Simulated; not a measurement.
The elements of this relaxed trial crystal are hidden behind letters.

```
lattice vectors (Å)
   0.0000    3.0903    3.0903
   3.0903    0.0000    3.0903
   3.0903    3.0903    0.0000
fractional positions
X 0.2500 0.2500 0.2500
X 0.7500 0.7500 0.7500
Z 0.0000 0.0000 0.0000
```

The calculation used an electronic-structure code, DFT PBE, scalar-relativistic, plane waves, PAW. The final run on the 3-atom cell used 420 eV, a Γ-centred 14×14×14 mesh, 0.10 eV smearing and no spin polarisation.

| Item | Value |
| --- | --- |
| Space group | Fm-3m (No. 225) |
| Conventional cell | a = 6.181 Å |
| Volume per atom | 19.67 Å³ |
| Density | 4.58 g/cm³ |
| Formation energy | +0.14 eV/atom |
| Gap on the 14×14×14 mesh of the 3-atom cell | 0 eV (a metal) |

Energies are uncorrected and count from the elements' standard states at the same level.

Task: X is a d-block element of period 4 and Z is a p-block element of period 3. Which elements are they?

Result: X = Zn, Z = S, so the formula is Zn2S, here in the anti-fluorite type. Density times volume gives a mean mass of 4.58 × 19.67/1.6605 = 54.3 u per atom, and this set has 54.3 u. Zn is surrounded by 4 S at 2.68 Å and 6 Zn at 3.09 Å; S is surrounded by 8 Zn at 2.68 Å. Other sets within the hints have nearly the same mass, so mass alone doesn't settle it; this one was computed.

A structure relaxed within its symmetry needn't be a true minimum. Another cell of Zn2S relaxed alike, in P4/nmm, lies 0.32 eV/atom lower, so this cell isn't the stable form at this level.

Wall time of the runs, where recorded: PBE single point (3 atoms), 0.69 s; PBE cell relaxation (3 runs, 3 to 6 atoms), 6.3 s to 1.7 min each. They ran on one thread of Intel Xeon 6975P-C (Granite Rapids). Launch command: `dft run input.yaml --threads 1 --pin off --max-ram 2560MiB --backend cpu --events-out ev --progress --plain --runs-dir out`. This isn't a like-for-like benchmark. The hosts were shared with other jobs. The program was a development build.
